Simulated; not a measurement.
System: Mn$_{2}$O$_{3}$ (parent space group No. 167, strained and rattled), 10 atoms in the cell.

Level of theory: PBE, plane waves, PAW datasets (generated soft set 1) (development build).

Cutoff 250 eV; k-mesh 3×3×3 Γ-centred; Fermi–Dirac smearing of 0.15 eV; starting moments Mn1 -5, Mn2 -5, Mn3 5, Mn4 5 μB.

```xyz
10
Lattice="-2.5571 4.4627 -0.0368 -5.0942 0.0116 -0.0638 -2.4927 1.4863 4.6055" Properties=species:S:1:pos:R:3:forces:R:3 pbc="T T T" pressure_GPa=-12.82
Mn   -4.6683    1.3176    1.2936   -0.4100    1.8874    1.7973
Mn   -4.6087    4.3466    3.6901   -0.6869   -0.1414   -0.7046
Mn   -4.5925    1.4400    4.2074    0.1324    0.0369   -0.7516
Mn   -7.2103    2.9678    1.7017   -0.0993   -1.3601    0.6360
O    -8.0129    4.3990    2.6883    0.1941    0.0829   -0.1506
O    -3.6614    2.9754    0.4558    0.4163   -0.7674   -0.1152
O    -1.3303    1.5333    0.4899   -0.0992    0.5411    0.1009
O    -5.4686    2.7018    2.6423   -0.4270    0.1540   -0.2746
O    -3.1053    1.4140    2.7168    0.0544    0.2597   -0.3211
O    -6.5503    4.2912    0.3729    0.9248   -0.6938   -0.2168
```

Forces are in eV/Å.

```
Largest force        : 2.638 eV/Å on Mn1
Smearing term TS     : 36.2 meV/atom
Net moment           : -0.24 μB
Valence electrons    : 96
Irreducible k-points : 14
CPU time             : roughly 28 core-seconds on a shared host
```

The stress includes the program's correction for the finite plane-wave basis, here a large one of 123.1 GPa.

The k-mesh is coarse, so these values belong to this mesh and can lie far from the converged ones. The cutoff lies below the one recommended for these datasets. One magnetic order was tried; another may lie lower.
